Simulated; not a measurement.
These are results of DFT PBE, scalar-relativistic, plane waves, PAW, and for the lanthanide a 4f-in-core norm-conserving potential, in the program, not measurements. Settings: cutoff 770 eV, Γ-centred meshes spaced at most about 0.3 Å⁻¹, and about 0.25 Å⁻¹ or finer for metals (2π included), Gaussian smearing. No spin polarisation.

Temperature and zero-point effects are left out.

Two relaxed structures of Ba4Er:

A.

Space group P4/mmm (No. 123). a = 8.680 Å, b = 8.680 Å, c = 4.074 Å, α = 90.00°, β = 90.00°, γ = 90.00°
| atom | site | symmetry | x | y | z |
| --- | --- | --- | --- | --- | --- |
| Ba | 4j | m.2m | 0.7590 | 0.7590 | 0.0000 |
| Er | 1d | 4/mmm | 0.5000 | 0.5000 | 0.5000 |

B.

Space group I4/mmm (No. 139). a = 11.302 Å, b = 11.302 Å, c = 4.452 Å, α = 90.00°, β = 90.00°, γ = 90.00°
```csv
atom,site,symmetry,x,y,z
Ba,8i,m2m.,0.2289,0.5000,0.5000
Er,2b,4/mmm,0.0000,0.0000,0.5000
```

Question: Which would you expect to be lower, and how large is the difference?

Answer: B is lower, by 131 meV/atom. A has space group P4/mmm (No. 123), 61.4 Å³/atom and no gap on its mesh; B has space group I4/mmm (No. 139), 56.9 Å³/atom and no gap. Counting all near atoms (those within 1.25 times the shortest distance at each site; a plus sign parts nearer from farther groups), A has Ba 8, Er 10 and B has Ba 2+8, Er 8+2. The denser one is the lower, and pressure would at first widen the difference. Even the lower one lies +0.29 eV/atom against the reference forms of the elements (uncorrected), so neither is stable at this level. Both come from invented guesses. The lowest form computed isn't among them: it has Ba and Er ordered on bcc sites, space group I4/m (No. 87), 54.0 Å³/atom and lies 132 meV/atom below the best shown.

Cells relaxed within their symmetry can be saddle points. Some structure types and database cells were kept out of the candidates from the start, so a known form may be missing.

The lanthanide is trivalent by construction, without f bands, f moments or other valences.
